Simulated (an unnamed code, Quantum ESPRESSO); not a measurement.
# Charging Co(0001), 4 layers, one monolayer of Cl on fcc sites, part 2 of 7

How does the Fermi level of Co(0001), 4 layers, one monolayer of Cl on fcc sites move as charge is added against a counter-electrode?

Quantum ESPRESSO 7.5; plane-wave DFT, PBE, GBRV ultrasoft pseudopotentials; geometry by the unnamed code with PAW datasets.

So far. Step 2 (Geometry from the unnamed code): The relaxation lowers the energy by 25 meV an atom. Held were the atoms numbered 1 and 2; the forces quoted are those on the free ones.

### Step 3. Ground state: charge -0.0164 e

ESM with bc3 puts vacuum below and a metal electrode at the cell's upper end, z = c/2, which holds the counter charge and sets the zero of potential. tot_charge counts missing electrons, so a negative value adds electrons. The energies and forces that the log prints for charged cells are not used here.

Level of this step: plane-wave DFT, PBE, GBRV ultrasoft pseudopotentials (Quantum ESPRESSO 7.5).

q0.in reads:

```
&control
  prefix = 'q0'
  outdir = './out'
  pseudo_dir = './pseudo'
  calculation = 'scf'
  tprnfor = .true.
/
&system
  ibrav = 0
  nat = 5
  ntyp = 2
  ecutwfc = 40
  ecutrho = 200
  occupations = 'smearing'
  smearing = 'mv'
  degauss = 0.02
  assume_isolated = 'esm'
  esm_bc = 'bc3'
  tot_charge = -0.0164
  nspin = 2
  starting_magnetization(1) = 0.28
/
&electrons
  conv_thr = 1e-08
  mixing_beta = 0.4
  electron_maxstep = 120
  mixing_mode = 'local-TF'
/
ATOMIC_SPECIES
  Co  58.9332  co_pbe_v1.2.uspp.F.UPF
  Cl  35.4500  cl_pbe_v1.4.uspp.F.UPF
CELL_PARAMETERS angstrom
  2.51000000000061 0.00000000000000 0.00000000000000
  1.25500000000031 2.17372376349947 0.00000000000000
  0.00000000000000 0.00000000000000 24.10683000000000
ATOMIC_POSITIONS crystal
  Co  0.666666666667 0.666666666667 -0.079897732520
  Co  -0.000000000000 -0.000000000000 0.004543481880
  Co  0.666666666667 0.666666666667 0.088555014812
  Co  -0.000000000000 -0.000000000000 0.170317720281
  Cl  0.333333333333 0.333333333333 0.255773200178
K_POINTS automatic
  12 12 1 0 0 0
```

The run is started by

```bash
> OMP_NUM_THREADS=1 mpirun -n 4 pw.x -nk 4 -in q0.in > q0.out
```

Output:

```text
Program PWSCF v.7.5 starts
[citation notice left out]

     Parallel version (MPI & OpenMP), running on       4 processor cores
     Number of MPI processes:                 4
     Threads/MPI process:                     1

     MPI processes distributed on     1 nodes
[...]
Current dimensions of program PWSCF are:
     Max number of different atomic species (ntypx) = 10
     Max number of k-points (npk) =  40000
     Max angular momentum in pseudopotentials (lmaxx) =  4
     Message from routine setup:
     using ibrav=0 with symmetry is DISCOURAGED, use correct ibrav instead

     K-points division:     npool     =       4
     Subspace diagonalization in iterative solution of the eigenvalue problem:
     a serial algorithm will be used

     G-vector sticks info
     --------------------
     sticks:   dense  smooth     PW     G-vecs:    dense   smooth      PW
     Sum         313     253     85                42589    30531    6035

     Using Slab Decomposition

     bravais-lattice index     =            0
     lattice parameter (alat)  =       4.7432  a.u.
     unit-cell volume          =     887.5949 (a.u.)^3
     number of atoms/cell      =            5
     number of atomic types    =            2
     number of electrons       =        75.02
     number of Kohn-Sham states=           45
     kinetic-energy cutoff     =      40.0000  Ry
     charge density cutoff     =     200.0000  Ry
     scf convergence threshold =      1.0E-08
     mixing beta               =       0.4000
     number of iterations used =            8  local-TF  mixing
     Exchange-correlation=  SLA  PW   PBX  PBC
                           (   1   4   3   4   0   0   0)

     Effective Screening Medium Method
     =================================
     Boundary Conditions: Vacuum-Slab-Metal
     total charge in unit cell        =  -0.0164
     grid points for fit at edges     =        4

     celldm(1)=   4.743213  celldm(2)=   0.000000  celldm(3)=   0.000000
     celldm(4)=   0.000000  celldm(5)=   0.000000  celldm(6)=   0.000000

     crystal axes: (cart. coord. in units of alat)
               a(1) = (   1.000000   0.000000   0.000000 )
               a(2) = (   0.500000   0.866025   0.000000 )
               a(3) = (   0.000000   0.000000   9.604315 )

     reciprocal axes: (cart. coord. in units 2 pi/alat)
               b(1) = (  1.000000 -0.577350  0.000000 )
               b(2) = (  0.000000  1.154701  0.000000 )
               b(3) = (  0.000000  0.000000  0.104120 )

     PseudoPot. # 1 for Co read from file:
     ./pseudo/co_pbe_v1.2.uspp.F.UPF
     Pseudo is Ultrasoft + core correction, Zval = 17.0
     Generated by new atomic code, or converted to UPF format
     Using radial grid of  863 points,  6 beta functions with:
                l(1) =   0
                l(2) =   0
                l(3) =   1
                l(4) =   1
                l(5) =   2
                l(6) =   2
     Q(r) pseudized with  8 coefficients,  rinner =    1.200   1.200   1.200
                                                       1.200   1.200

     PseudoPot. # 2 for Cl read from file:
     ./pseudo/cl_pbe_v1.4.uspp.F.UPF
     Pseudo is Ultrasoft + core correction, Zval =  7.0
     Generated by new atomic code, or converted to UPF format
     Using radial grid of  909 points,  6 beta functions with:
                l(1) =   0
                l(2) =   0
                l(3) =   1
                l(4) =   1
                l(5) =   2
                l(6) =   2
     Q(r) pseudized with  8 coefficients,  rinner =    1.300   1.300   1.300
                                                       1.300   1.300

     atomic species   valence    mass     pseudopotential
     Co               17.00    58.93320     Co( 1.00)
     Cl                7.00    35.45000     Cl( 1.00)

     Starting magnetic structure
     atomic species   magnetization
     Co              0.280
     Cl              0.000

      6 Sym. Ops. (no inversion) found

   Cartesian axes

     site n.     atom                  positions (alat units)
         1        Co     tau(   1) = (   1.0000000   0.5773503  -0.7673630  )
         2        Co     tau(   2) = (   0.0000000   0.0000000   0.0436370  )
         3        Co     tau(   3) = (   1.0000000   0.5773503   0.8505102  )
         4        Co     tau(   4) = (   0.0000000   0.0000000   1.6357850  )
         5        Cl     tau(   5) = (   0.5000000   0.2886751   2.4565263  )

     number of k points=    19  Marzari-Vanderbilt smearing, width (Ry)=  0.0200
                       cart. coord. in units 2pi/alat
        k(    1) = (   0.0000000   0.0000000   0.0000000), wk =   0.0069444
        k(    2) = (   0.0000000   0.0962250   0.0000000), wk =   0.0416667
        k(    3) = (   0.0000000   0.1924501   0.0000000), wk =   0.0416667
        k(    4) = (   0.0000000   0.2886751   0.0000000), wk =   0.0416667
        k(    5) = (   0.0000000   0.3849002   0.0000000), wk =   0.0416667
        k(    6) = (   0.0000000   0.4811252   0.0000000), wk =   0.0416667
        k(    7) = (   0.0000000  -0.5773503   0.0000000), wk =   0.0208333
        k(    8) = (   0.0833333   0.1443376   0.0000000), wk =   0.0416667
        k(    9) = (   0.0833333   0.2405626   0.0000000), wk =   0.0833333
        k(   10) = (   0.0833333   0.3367877   0.0000000), wk =   0.0833333
[...]
k(   19) = (   0.3333333  -0.5773503   0.0000000), wk =   0.0138889

     Dense  grid:    42589 G-vectors     FFT dimensions: (  24,  24, 216)

     Smooth grid:    30531 G-vectors     FFT dimensions: (  20,  20, 192)

     Check: negative core charge=   -0.000026
     Generating pointlists ...
     new r_m :   0.4021 (alat units)  1.9070 (a.u.) for type    1
     new r_m :   0.4125 (alat units)  1.9566 (a.u.) for type    2

     Initial potential from superposition of free atoms

     starting charge      71.0000, renormalised to      75.0164

     negative rho (up, down):  7.773E-03 7.791E-03
     Starting wfcs are   56 randomized atomic wfcs

     Self-consistent Calculation

     iteration #  1     ecut=    40.00 Ry     beta= 0.40
     Davidson diagonalization with overlap
     c_bands:  5 eigenvalues not converged
     c_bands:  3 eigenvalues not converged
     c_bands:  4 eigenvalues not converged
     c_bands:  1 eigenvalues not converged
[...]
total magnetization       =     3.39 Bohr mag/cell
     absolute magnetization    =     7.33 Bohr mag/cell

     iteration # 81     ecut=    40.00 Ry     beta= 0.40
[...]
negative rho (up, down):  7.195E-03 7.410E-03

[...]
total energy              =   -1227.05278501 Ry
     estimated scf accuracy    <       0.00000266 Ry

     total magnetization       =     3.39 Bohr mag/cell
     absolute magnetization    =     7.33 Bohr mag/cell

     iteration # 82     ecut=    40.00 Ry     beta= 0.40
[...]
negative rho (up, down):  7.193E-03 7.411E-03

[...]
total energy              =   -1227.05310196 Ry
     estimated scf accuracy    <       0.00000045 Ry

     total magnetization       =     3.39 Bohr mag/cell
     absolute magnetization    =     7.33 Bohr mag/cell

     iteration # 83     ecut=    40.00 Ry     beta= 0.40
[...]
negative rho (up, down):  7.187E-03 7.404E-03

[...]
total energy              =   -1227.05309597 Ry
     estimated scf accuracy    <       0.00000011 Ry

     total magnetization       =     3.39 Bohr mag/cell
     absolute magnetization    =     7.33 Bohr mag/cell

     iteration # 84     ecut=    40.00 Ry     beta= 0.40
[...]
negative rho (up, down):  7.180E-03 7.393E-03

[...]
total energy              =   -1227.05302521 Ry
     estimated scf accuracy    <       0.00000009 Ry

     total magnetization       =     3.39 Bohr mag/cell
     absolute magnetization    =     7.33 Bohr mag/cell

     iteration # 85     ecut=    40.00 Ry     beta= 0.40
[...]
negative rho (up, down):  7.180E-03 7.395E-03

[...]
total energy              =   -1227.05322456 Ry
     estimated scf accuracy    <       0.00000019 Ry

     total magnetization       =     3.39 Bohr mag/cell
     absolute magnetization    =     7.33 Bohr mag/cell

     iteration # 86     ecut=    40.00 Ry     beta= 0.40
[...]
negative rho (up, down):  7.178E-03 7.391E-03

[...]
total energy              =   -1227.05305167 Ry
     estimated scf accuracy    <       0.00000010 Ry

     total magnetization       =     3.39 Bohr mag/cell
     absolute magnetization    =     7.33 Bohr mag/cell

     iteration # 87     ecut=    40.00 Ry     beta= 0.40
[...]
negative rho (up, down):  7.173E-03 7.386E-03

[...]
total energy              =   -1227.05295639 Ry
     estimated scf accuracy    <       0.00000002 Ry

     total magnetization       =     3.39 Bohr mag/cell
     absolute magnetization    =     7.33 Bohr mag/cell

     iteration # 88     ecut=    40.00 Ry     beta= 0.40
[...]
negative rho (up, down):  7.173E-03 7.386E-03

     Magnetic moment per site  (integrated on atomic sphere of radius R)
     atom   1 (R=0.402)  charge= 15.3999  magn=  1.8781
     atom   2 (R=0.402)  charge= 15.4825  magn=  1.8305
     atom   3 (R=0.402)  charge= 15.5061  magn=  1.5734
     atom   4 (R=0.402)  charge= 15.4982  magn= -1.6124
     atom   5 (R=0.412)  charge=  5.5984  magn= -0.0851

[...]
End of self-consistent calculation

 ------ SPIN UP ------------

          k = 0.0000 0.0000 0.0000 (  3823 PWs)   bands (ev):

   -98.0700 -97.9478 -97.8869 -95.7824 -61.4134 -61.2587 -61.1695 -61.1695
   -61.1666 -61.0210 -61.0210 -60.9748 -60.9748 -59.1939 -58.9709 -58.9709
   -21.5152 -10.6862  -9.8567  -8.4479  -7.1137  -6.3998  -4.6439  -4.4853
    -4.4853  -4.4067  -4.3411  -4.3411  -4.1434  -4.1434  -3.6194  -3.6194
    -3.4319  -3.2158  -3.2158  -2.9046  -2.9046  -2.4927  -2.4927  -1.9553
    -1.4289  -1.4289   0.1656   0.1656   0.4064

          k = 0.0000 0.0962 0.0000 (  3799 PWs)   bands (ev):

   -98.0678 -97.9458 -97.8848 -95.7801 -61.4089 -61.2600 -61.1835 -61.1732
   -61.1654 -61.0350 -61.0244 -60.9892 -60.9783 -59.1918 -58.9872 -58.9748
   -21.3386 -10.4708  -9.6471  -8.2509  -6.9335  -6.2660  -4.6961  -4.5926
    -4.5608  -4.3872  -4.3514  -4.2602  -4.1725  -4.0451  -3.7769  -3.6504
    -3.5861  -3.2364  -3.2116  -3.0110  -2.8852  -2.5224  -2.4229  -1.5989
    -1.4804  -1.2236  -0.6450  -0.0430   0.6563

          k = 0.0000 0.1925 0.0000 (  3778 PWs)   bands (ev):

   -98.0618 -97.9403 -97.8792 -95.7738 -61.3965 -61.2698 -61.2110 -61.1833
   -61.1670 -61.0730 -61.0339 -61.0283 -60.9879 -59.1862 -59.0318 -58.9856
   -20.8166  -9.8543  -9.0443  -7.7091  -6.4681  -5.9464  -5.0146  -4.8174
    -4.7173  -4.4576  -4.2643  -4.1233  -4.1014  -4.0635  -3.8028  -3.7750
    -3.6555  -3.6032  -3.2136  -3.1843  -2.8414  -2.6361  -2.2181  -2.1797
    -1.6330  -1.2518  -0.4893  -0.1703   1.3639

          k = 0.0000 0.2887 0.0000 (  3756 PWs)   bands (ev):

   -98.0535 -97.9329 -97.8715 -95.7652 -61.3795 -61.3046 -61.2283 -61.1971
   -61.1708 -61.1232 -61.0801 -61.0468 -61.0011 -59.1785 -59.0924 -59.0004
   -19.9779  -8.9328  -8.1523  -7.0409  -6.0720  -5.9170  -5.6895  -5.3118
    -5.0190  -4.7887  -4.4762  -4.2980  -4.1608  -4.1238  -3.8109  -3.6078
    -3.4472  -3.3475  -3.2662  -3.1711  -2.7971  -2.6986  -2.2096  -2.0324
    -1.5945  -0.9344  -0.8620   0.9904   2.4962

          k = 0.0000 0.3849 0.0000 (  3782 PWs)   bands (ev):

   -98.0451 -97.9254 -97.8639 -95.7566 -61.3643 -61.3510 -61.2357 -61.2109
   -61.1835 -61.1635 -61.1287 -61.0597 -61.0142 -59.1709 -59.1526 -59.0151
   -18.8971  -8.3311  -7.8619  -7.2449  -6.6132  -6.0902  -5.8566  -5.4712
    -5.1686  -4.6864  -4.3995  -4.2469  -4.0568  -3.7105  -3.6770  -3.3436
    -3.1378  -3.0270  -2.9750  -2.8966  -2.7054  -2.5587  -2.2090  -1.7683
    -1.2185  -1.0284  -0.2955   2.1238   3.9906

          k = 0.0000 0.4811 0.0000 (  3814 PWs)   bands (ev):

   -98.0391 -97.9199 -97.8582 -95.7503 -61.3908 -61.3515 -61.2415 -61.2210
   -61.2129 -61.1743 -61.1581 -61.0691 -61.0237 -59.1966 -59.1653 -59.0258
   -17.7862 -10.2786  -7.0111  -6.7680  -6.5615  -6.2493  -5.8842  -5.6050
    -5.2323  -4.7831  -4.3466  -4.1967  -3.8121  -3.6879  -3.4376  -3.0726
    -2.8120  -2.6959  -2.5716  -2.5342  -2.4979  -2.2760  -1.5168  -1.2231
    -1.0976  -0.7553   0.5504   2.4205   4.2885

[...]
the Fermi energy is    -1.6825 ev

!    total energy              =   -1227.05307692 Ry
     estimated scf accuracy    <          4.7E-09 Ry
     smearing contrib. (-TS)   =       0.00053762 Ry
     internal energy E=F+TS    =   -1227.05361454 Ry

     The total energy is F=E-TS. E is the sum of the following terms:
     one-electron contribution = -123600.07826691 Ry
     hartree contribution      =   61794.95139533 Ry
     xc contribution           =    -140.22188167 Ry
     ewald contribution        =   60718.29513872 Ry

     total magnetization       =     3.39 Bohr mag/cell
     absolute magnetization    =     7.33 Bohr mag/cell

     convergence has been achieved in  88 iterations

     negative rho (up, down):  7.173E-03 7.386E-03

     Forces acting on atoms (cartesian axes, Ry/au):

     atom    1 type  1   force =     0.00000000    0.00000000    0.01392701
     atom    2 type  1   force =     0.00000000    0.00000000   -0.00595276
     atom    3 type  1   force =     0.00000000    0.00000000   -0.02450778
     atom    4 type  1   force =     0.00000000    0.00000000    0.02417548
     atom    5 type  2   force =     0.00000000    0.00000000   -0.00711355

     Total force =     0.038276     Total SCF correction =     0.000611

[...]
=------------------------------------------------------------------------------=
   JOB DONE.
=------------------------------------------------------------------------------=
[...]
```

This step gave:

```
Fermi energy                                                   : -1.683 eV
magnetization                                                  : 3.39 μB
absolute magnetization                                         : 7.33 μB
site moments                                                   : 1.878, 1.831, 1.573, -1.612, -0.0851 μB
vacuum line at the lower end of the cell, over the Fermi level : 5.027 eV
slope of the potential above                                   : -0.5442 eV/Å
vacuum line at the upper end of the cell, over the Fermi level : 1.683 eV
```

Electrostatic potential energy of an electron; zero at the Fermi level. The potential energy, planar mean by z:

```csv
z (Å),"potential energy, planar mean (eV)"
-12.0,5.03
-11.5,5.03
-11.0,5.03
-10.5,5.03
-10.0,5.03
-9.5,5.03
-9.0,5.03
-8.5,5.03
-8.0,5.03
-7.5,5.03
-7.0,5.03
-6.5,5.03
-6.0,5.03
-5.5,5.02
-5.0,5.00
-4.5,4.95
-4.0,4.76
-3.5,4.09
-3.0,1.83
-2.5,-7.35
-2.0,-26.0
-1.5,-13.4
-1.0,-0.959
-0.5,-6.37
0.0,-25.6
0.5,-15.1
1.0,-1.18
1.5,-5.53
2.0,-24.8
2.5,-16.3
3.0,-1.78
3.5,-6.49
4.0,-25.5
4.5,-15.5
5.0,-2.00
5.5,-5.00
6.0,-25.4
6.5,-17.9
7.0,-0.350
7.5,3.28
8.0,3.71
8.5,3.58
9.0,3.33
9.5,3.07
10.0,2.80
10.5,2.53
11.0,2.26
11.5,1.99
```

The run needed 88 iterations to bring the estimated error under 1e-08 Ry. The cell keeps a moment of 3.4 μB; the absolute moment is much larger, so some atoms point against the others, which may be a metastable state.

Inside the slab this potential holds the local part of the pseudopotentials, which can be repulsive at the nuclei; only its value in the vacuum has a meaning of its own.

Gauss's law asks for a slope of 180.95 q/A = -0.544 eV/Å in the gap; the run gives -0.544.

(Continued in part 3 of 7.)

[Logs are printed without paths, hosts, clocks, repeated set-up lines and the standing remarks that a program may print on its own settings, such as how far it seeks lower states.]

[Hosts, paths, dates, database ids (printed as entryN), source tags and the programs' standing remarks are cut or masked in the printed files.]

[Maps of the electrostatic potential energy from the unnamed code leave out the sawtooth potential of an applied field or a dipole correction, so their vacuum need not be flat; planar profiles and work functions include it.]
